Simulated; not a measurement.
The guess for Lu3AlN4 was proposed by analogy with related compounds (P4/mmm, No. 123). Its size is a guess.

```yaml
crystal:
  lattice:
    - [3.50000, 0.00000, 0.00000]
    - [0.00000, 3.50000, 0.00000]
    - [0.00000, 0.00000, 9.90000]
  atoms:
    - { symbol: Lu, position: [0.50000, 0.50000, 0.24000] }
    - { symbol: Lu, position: [0.50000, 0.50000, 0.76000] }
    - { symbol: Lu, position: [0.00000, 0.00000, 0.50000] }
    - { symbol: Al, position: [0.00000, 0.00000, 0.00000] }
    - { symbol: N, position: [0.00000, 0.00000, 0.78000] }
    - { symbol: N, position: [0.00000, 0.00000, 0.22000] }
    - { symbol: N, position: [0.50000, 0.50000, 0.00000] }
    - { symbol: N, position: [0.50000, 0.50000, 0.50000] }
```

Method: DFT PBE, scalar-relativistic, plane waves, PAW. Cutoff 420 eV, Gaussian smearing, Γ-centred meshes. Cell and atoms relax first on a coarse mesh, the cell is then made exact in the group found at 0.06 to 0.08 Å, and last on a converged mesh; the steps can't lower the symmetry of their start. No spin polarisation.

A guess keeps its type if space group and coordination stay and the shape of the cell changes little (axis ratios within about 15 %, angles within 6°); the volume may change.

Question: Does it keep its structure type, or change into something else?

Answer: It keeps its type. The symmetry stays P4/mmm (No. 123). The volume per atom shrinks by 17.2 %, from 15.2 to 12.6 Å³. The shortest distance goes from 2.18 Å (Al–N) to 2.11 Å (Al–N). The ratio c/a of the conventional cell changes by a factor of 0.98. Counting neighbours within 15 % of an atom's shortest distance, the start has Al 6, Lu 6, N 5/6 and the end Al 6, Lu 6, N 5/6.

Energies over the elements count from the elements' standard structures at the same level (N₂ as a molecule), with no fitted energy shifts.

Question: At what energy does it end?

Answer: −1.436 eV/atom.

The last run used a 10×10×4 mesh (in the run's order of axes) for its 8-atom cell and Gaussian smearing of 0.01 eV. A structure relaxed within its symmetry needn't be a true minimum. Another cell of the same search, in R-3m, lies 53 meV/atom lower, so this cell isn't the stable form at this level.

In counts of neighbours, a slash parts the counts of unlike sites.

Timing: 3 of the runs behind this (PBE cell relaxation; inputs of 8 atoms) took 32 s to 7 min of wall time each, on one thread of AMD EPYC 7R43 (Zen 3). Launch command: `dft run input.yaml --threads 1 --pin off --max-ram 2560MiB --backend cpu --events-out ev --progress --plain --runs-dir out`. The hosts were shared with other jobs. The program was a development build.
